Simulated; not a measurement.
Consider a crystal of Ge₃N₄ in space group P-43m (No. 215), with Ge on 3d; N on 4e. The guess for Ge₃N₄ was made by a generator: 3-, 4-connected net, the two elements on its two kinds of vertex.

These are results of an electronic-structure code, DFT PBE, scalar-relativistic, plane waves, PAW, not measurements. Cutoff 420 eV, Γ-centred mesh, Gaussian smearing, no spin polarisation.

The zero of energy is the elements' standard structures at the same level (N₂ as a molecule); no fitted shifts are applied.

Task: Predict the relaxed structure.

Result:

Space group P-43m (No. 215). a = 4.386 Å, b = 4.386 Å, c = 4.386 Å, α = 90.00°, β = 90.00°, γ = 90.00°
```json
{"atom": "Ge", "site": "3d", "symmetry": "-42.m", "x": "0.0000", "y": "0.0000", "z": "0.5000"}
{"atom": "N", "site": "4e", "symmetry": ".3m", "x": "0.2455", "y": "0.2455", "z": "0.7545"}
```

Ge has 4 N at 1.89 Å; around N lie 3 Ge at 1.89 Å. Another local minimum with the same sites may exist.

Task: Where does its energy lie, and is it a metal?

Result: The formation energy is +0.166 eV/atom. The gap on the 6×6×6 mesh of the 7-atom cell is 1.41 eV. A positive value: parting into the elements would lower its energy.

The last run used Gaussian smearing of 0.02 eV. Kohn–Sham gaps at this level usually fall short of measured ones. Symmetry constrained the relaxation, so the result can be a saddle point.

Wall time of the runs with 7 atoms in the input, where recorded: PBE single point, 2.8 s; PBE cell relaxation (2 runs), 22 to 23 s each. They ran on one thread of Arm Neoverse V1. The times give a sense of scale, and aren't a controlled comparison. The hosts were shared, so the times are rough. The program was a development build.
